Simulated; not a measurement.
**How far is PAW off for ZnO?**

```
Zn O
1.0
     0.00000    2.30901    2.30901
     2.30901    0.00000    2.30901
     2.30901    2.30901    0.00000
Zn O
1 1
Direct
  0.00000 0.00000 0.00000
  0.29331 0.29331 0.20669
```

Atoms are numbered in the order listed.

The structure comes from a relaxation in the same program, started in the zincblende type. Whether it is a known phase or the ground state wasn't checked. The listed cell was then made from it by scaling, straining or moving an atom.

All numbers are computed: DFT, PBE, PAW with the program's default frozen-core files, scalar-relativistic; DFT, PBE, all-electron PAW with datasets made for the crystal, scalar-relativistic; DFT, PBE, all-electron LAPW, scalar-relativistic.

For PAW: a Γ-centred 13×13×13 k mesh, Fermi–Dirac smearing of 0.03 eV, cutoff 420 eV, no spin polarisation. The crystal-made all-electron datasets (AE datasets) take a cutoff of 500 eV at this cell. LAPW targets a basis error of 0.25 meV/atom. The runs share mesh, smearing and spin set-up. Plane-wave (PAW) pressures include the program's estimate of the Pulay term.

Stress and pressure are positive in compression.

The change that made this cell: atom 2 (O) moved by (0.0000, 0.0000, 0.2000) Å.

```
              quantity     PAW  AE datasets    LAPW
        pressure (GPa)    2.65         2.59    2.59
       stress xx (GPa)    3.83         3.76    3.76
       stress zz (GPa)    0.30         0.25    0.25
       stress xy (GPa)   -8.19        -8.19   -8.19
force on Zn1, z (eV/Å)   1.132        1.136   1.136
 force on O2, z (eV/Å)  -1.132       -1.136  -1.136
         band gap (eV)   0.794        0.802   0.802
```

PAW's pressure differs from the LAPW value by +0.06 GPa.

Time and hardware: 3 timed runs behind this (inputs of 2 atoms) needed 5.5 to 79 s of wall time each, on one thread (processor not recorded). The program was a development build.
